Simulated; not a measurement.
Crystal: TePd.

```
CELL_PARAMETERS angstrom
3.63109 0.00000 0.00000
0.00000 3.63109 0.00000
0.00000 0.00000 3.63109
ATOMIC_POSITIONS crystal
Pd 0.00000 0.00000 0.00000
Te 0.50000 0.50000 0.50000
```

Measurements of this composition are mostly on another form, of space group No. 194.

| Quantity | Value |
| --- | --- |
| Program | unnamed code |
| Task | relaxation of cell and atoms |
| Functional | PBEsol |
| Dispersion | D3(BJ)-ATM |
| Potentials or basis | built-in PAW |
| Cutoff | 420 eV (not typed: the program's choice for these potentials) |
| k mesh | 7 × 7 × 7 |
| Occupations | fermi-dirac, width 0.05 eV |
| Spin | no spin polarisation |

At the start: volume 23.94 Å³/atom.

**Question.** Where does the relaxation end?

**Answer.** It ends after 6 steps and the volume is 18.90 Å³/atom (-21.0 %); space group Pm-3m (No. 221, to 0.05 Å).

Step by step:
```csv
step,energy change (eV),largest force (eV/Å),volume (Å³)
1,0.0000,0.0000,47.88
2,-0.5672,0.0000,41.21
3,-0.6034,0.0000,35.39
4,-0.6759,0.0000,38.25
5,-0.6783,0.0000,37.80
6,-0.6759,0.0000,37.80
```

Final structure:
```yaml
crystal:
  lattice:
    - [3.35619, 0.00000, 0.00000]
    - [0.00000, 3.35619, 0.00000]
    - [0.00000, 0.00000, 3.35619]
  atoms:
    - { symbol: Pd, position: [0.00000, 0.00000, 0.00000] }
    - { symbol: Te, position: [0.50000, 0.50000, 0.50000] }
```

Caveat: the volume moved by over 15 %; the plane-wave basis is chosen anew once the cell has moved, so the energies of steps on either side of that aren't comparable; pairwise dispersion overbinds metals, which lowers pressure and volume; the PAW data sets come from PBE, with cores solved anew for the run's functional, which leaves a small shift of forces and pressure.

Cost: the run behind this (2 atoms in its input) took 5.3 s (wall time) on 2 threads of Arm Neoverse V2, with a peak memory of 0.31 GiB. Command: `dft run input.yaml --threads 2 --pin off --max-ram 5632MiB --backend cpu --events-out ev --progress --plain --runs-dir out`. The host was shared with other jobs. The program was a development build.
